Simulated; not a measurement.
**ZrGa2Te3: competing structures**

All numbers below come from an electronic-structure code, DFT PBE, scalar-relativistic, plane waves, PAW. All cells share a 420 eV cutoff and Γ-centred k meshes spaced at most about 0.3 Å⁻¹ (about 0.25 or finer for metals, 2π included). Spin is collinear in cells that carry moments; the others ran without spin or lost their moments.

Formation energies are uncorrected and refer to the elements' standard structures at the same level.

These are static total energies at zero pressure. Larger cells and other orderings weren't all tried, so the list isn't exhaustive. Spin–orbit coupling, which can matter for Te, is left out. The reference form of Te is held partly by dispersion forces, which this level lacks. The magnetic state reached may not be the lowest.

Invented guesses were relaxed alike, and ends that match in structure, energy and magnetic state were merged. ΔE counts from the first row. Coordination counts Te atoms around Ga and Zr (those within 1.25 times the shortest such distance or 1.15 times the sum of covalent radii, 1.27 where that leaves under three; a plus sign parts nearer from farther groups; the shortest distance is added where it exceeds 1.18 times the sum of covalent radii). The ends were matched against large subsets of the Crystallography Open Database and the Materials Project, so a missing match doesn't prove that a structure is unreported.

```json
{"#": "1", "reached from": "Li3DySb2 type (P-3m1), changed on relaxing", "type and space group": "P6/mmm (No. 191)", "atoms": "6", "Å³/atom": "26.0", "coordination": "Zr 8, Ga 5", "ΔE (meV/atom)": "0", "gap on mesh (eV)": "0.00", "moments": "none", "in databases": "no match"}
{"#": "2", "reached from": "random cell", "type and space group": "P-6m2 (No. 187)", "atoms": "6", "Å³/atom": "32.8", "coordination": "Zr 3, Ga 3+3", "ΔE (meV/atom)": "373", "gap on mesh (eV)": "0.00", "moments": "parallel, 0.8 μB", "in databases": "no match"}
{"#": "3", "reached from": "random cell", "type and space group": "P6/mmm (No. 191)", "atoms": "6", "Å³/atom": "28.4", "coordination": "Zr 12 from 4.0 Å, Ga 6 from 3.2 Å", "ΔE (meV/atom)": "870", "gap on mesh (eV)": "0.00", "moments": "parallel, 1.1 μB", "in databases": "no match"}
```

The lowest: Space group P6/mmm (No. 191), hexagonal, a = 5.501 Å, c = 5.956 Å. Zr has 2 Te at 2.98 Å and 6 Te at 3.18 Å; Ga is surrounded by 2 Te at 2.98 Å, 3 Ga at 3.18 Å and 3 Te at 3.18 Å; Te on a site of symmetry -6m2 has 2 Ga at 2.98 Å, 3 Te at 3.18 Å and 3 Zr at 3.18 Å; Te on a site of symmetry 6/mmm has 2 Zr at 2.98 Å and 6 Ga at 3.18 Å. Its energy over the elements is −0.29 eV/atom. Whether it is stable depends on the other phases of the system, which aren't compared here. An observed structure of this formula, if there is one, may be missing.

```
Zr Ga Te
1.0
     5.50083    0.00000    0.00000
    -2.75041    4.76386    0.00000
     0.00000    0.00000    5.95615
Zr Ga Te
1 2 3
Cartesian
  0.0000 0.0000 0.0000
  2.7504 1.5880 2.9781
  0.0000 3.1759 2.9781
  2.7504 1.5880 0.0000
  0.0000 3.1759 0.0000
  0.0000 0.0000 2.9781
```

The second: Space group P-6m2 (No. 187), hexagonal, a = 4.799 Å, c = 9.874 Å. Zr has 3 Te at 2.77 Å and 6 Ga at 3.56 Å; Ga has 3 Te at 3.04 Å, 3 Zr at 3.56 Å and 3 Te at 3.56 Å; Te on a site of symmetry 3m has 1 Te at 2.88 Å, 3 Ga at 3.04 Å and 1 Te at 3.50 Å; Te on a site of symmetry -6m2 has 3 Zr at 2.77 Å, 2 Te at 3.50 Å and 6 Ga at 3.56 Å. Counting Te atoms around Ga and Zr, the first has Zr 8, Ga 5 and the second has Zr 3, Ga 3+3. The second holds Te–Te pairs (shortest 2.88 Å); in the first the shortest Te–Te distance is 3.18 Å, near bonding range too. Cells relaxed within their symmetry can be saddle points. Some structure types and database cells were kept out of the candidates from the start, so a known form may be missing.
